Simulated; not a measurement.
The calculation used DFT PBE, scalar-relativistic, plane waves, PAW. Settings: cutoff 420 eV, Γ-centred meshes spaced at most about 0.3 Å⁻¹, and about 0.25 Å⁻¹ or finer for metals (2π included), Gaussian smearing. Spin is collinear in cells that carry moments; the others ran without spin or lost their moments.

Temperature and zero-point effects are left out.

Two relaxed structures of InIrC4N4:

1. (parallel moments up to 0.5 μB)

```yaml
crystal:
  lattice:
    - [6.02212, 0.00000, 0.00000]
    - [0.00000, 6.02212, 0.00000]
    - [0.00000, 0.00000, 6.02212]
  atoms:
    - { symbol: In, position: [0.50000, 0.50000, 0.50000] }
    - { symbol: Ir, position: [0.00000, 0.00000, 0.00000] }
    - { symbol: C, position: [0.18720, 0.18720, 0.18720] }
    - { symbol: C, position: [0.18720, 0.81280, 0.81280] }
    - { symbol: C, position: [0.81280, 0.18720, 0.81280] }
    - { symbol: C, position: [0.81280, 0.81280, 0.18720] }
    - { symbol: N, position: [0.30072, 0.30072, 0.30072] }
    - { symbol: N, position: [0.30072, 0.69928, 0.69928] }
    - { symbol: N, position: [0.69928, 0.30072, 0.69928] }
    - { symbol: N, position: [0.69928, 0.69928, 0.30072] }
```

2. (no moments)

```yaml
crystal:
  lattice:
    - [-1.67236, 4.66703, 5.32391]
    - [1.67236, -4.66703, 5.32391]
    - [1.67236, 4.66703, -5.32391]
  atoms:
    - { symbol: In, position: [0.50000, 0.50000, 0.00000] }
    - { symbol: Ir, position: [0.00000, 0.00000, 0.00000] }
    - { symbol: C, position: [0.79176, 0.00000, 0.79176] }
    - { symbol: C, position: [0.20824, 0.00000, 0.20824] }
    - { symbol: C, position: [0.18644, 0.18644, 0.00000] }
    - { symbol: C, position: [0.81356, 0.81356, 0.00000] }
    - { symbol: N, position: [0.66371, 0.00000, 0.66371] }
    - { symbol: N, position: [0.33629, 0.00000, 0.33629] }
    - { symbol: N, position: [0.29638, 0.29638, 0.00000] }
    - { symbol: N, position: [0.70362, 0.70362, 0.00000] }
```

Question: Which form is favoured at zero pressure, and by what margin per atom?

Answer: Cell 2 is lower, by 291 meV/atom. Cell 1 has space group P-43m (No. 215), 21.8 Å³/atom and no gap on its mesh; cell 2 has space group Immm (No. 71), 16.6 Å³/atom and a gap of 0.20 eV. The shortest distance is 1.18 Å (C–N) in cell 1 and 1.17 Å (C–N) in cell 2. Their magnetic states differ too. The denser one is the lower, and pressure would at first widen the difference. Even the lower one lies +0.24 eV/atom against the reference forms of the elements (uncorrected), so neither is stable at this level. In cell 1, around In lie 4 N at 2.08 Å; Ir is surrounded by 4 C at 1.95 Å; C is surrounded by 1 N at 1.18 Å and 1 Ir at 1.95 Å; around N lie 1 C at 1.18 Å and 1 In at 2.08 Å. In cell 2, In is surrounded by 6 N at 2.17–2.27 Å; Ir has 4 C at 1.94–1.99 Å; C on a site of symmetry m2m is surrounded by 1 N at 1.20 Å and 1 Ir at 1.94 Å; around N on a site of symmetry m2m lie 1 C at 1.20 Å and 2 In at 2.27 Å; 2 more sites not described. Origin: cell 1, invented; cell 2, invented, then shaken at random and relaxed again.

These runs have no spin–orbit coupling, which can matter for Ir. Kohn–Sham gaps at this level usually fall short of measured ones. Another magnetic order may lie lower. Cells relaxed within their symmetry can be saddle points.
